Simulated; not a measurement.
Theory: DFT PBE, scalar-relativistic, plane waves, PAW. All cells share a 420 eV cutoff and Γ-centred k meshes spaced about 0.3 Å⁻¹ or finer (0.25 for metals, 2π included). No spin polarisation.

This relaxed Mg2Ga2O3 cell comes from a structure search over trial cells.

```
Mg Ga O
1.0
     3.15002    0.00000    0.00000
    -1.57501    2.72800    0.00000
     0.00000    0.00000   10.08338
Mg Ga O
2 2 3
Cartesian
  1.5750 0.9093 8.8636
  0.0000 1.8187 1.2198
  0.0000 1.8187 5.9824
  1.5750 0.9093 4.1010
  0.0000 1.8187 7.7943
  1.5750 0.9093 2.2891
  0.0000 0.0000 0.0000
```

Wave vectors count in units of this cell's reciprocal vectors.

Task: Is this structure dynamically stable, and if not, what does it turn into?

Result: No. The phonons on a 3×3×1 q mesh of the computed 7-atom cell go imaginary, to 103i cm⁻¹ at q = (0.00, 0.33, 0.00). (Phonon run: 12×12×4 k mesh, Gaussian smearing of 0.10 eV.) With atoms moved at random and symmetry off, it falls by 19 meV/atom into C2/m (No. 12). Conventional cell: a = 16.293 Å, b = 3.123 Å, c = 10.355 Å, β = 91.2°. Around Mg on its first site lie 6 O at 2.11–2.18 Å; Mg on its second site is surrounded by 6 O at 2.05–2.22 Å; Ga on its first site is surrounded by 1 O at 1.80 Å; around O on a site of symmetry m lie 1 Ga at 1.80 Å and 3 Mg at 2.05–2.11 Å; 7 more sites not described.

```
Mg Ga O
1.0
     8.14637   -1.56136    0.00000
     8.14637    1.56136    0.00000
    -0.21520    0.00000   10.35273
Mg Ga O
6 6 9
Direct
  0.55462 0.55462 0.88750
  0.22165 0.22165 0.87649
  0.88556 0.88556 0.88211
  0.11444 0.11444 0.11789
  0.77835 0.77835 0.12351
  0.44538 0.44538 0.11250
  0.06371 0.06371 0.62270
  0.78625 0.78625 0.59122
  0.42588 0.42588 0.60645
  0.57412 0.57412 0.39355
  0.21375 0.21375 0.40878
  0.93629 0.93629 0.37730
  0.10940 0.10940 0.78258
  0.77387 0.77387 0.76645
  0.44120 0.44120 0.78350
  0.55880 0.55880 0.21650
  0.22613 0.22613 0.23355
  0.89060 0.89060 0.21742
  0.00000 0.00000 0.00000
  0.66859 0.66859 0.00181
  0.33141 0.33141 0.99819
```

Phonons of metals hang on the k mesh and the smearing.

Wall-clock times, where recorded: PBE cell relaxation (2 runs, 7 to 21 atoms), 74 s to 6.2 min each on 1 to 4 threads; PBE phonon run, 6.3 min on 3 threads. They ran on Intel Xeon 6975P-C (Granite Rapids). Launch command of the longest: `dft run input.yaml --threads 3 --pin off --max-ram 7680MiB --backend cpu --events-out ev --progress --plain --runs-dir out`. Each time covers all that its run computed. The hosts were shared, and the program was a development build.
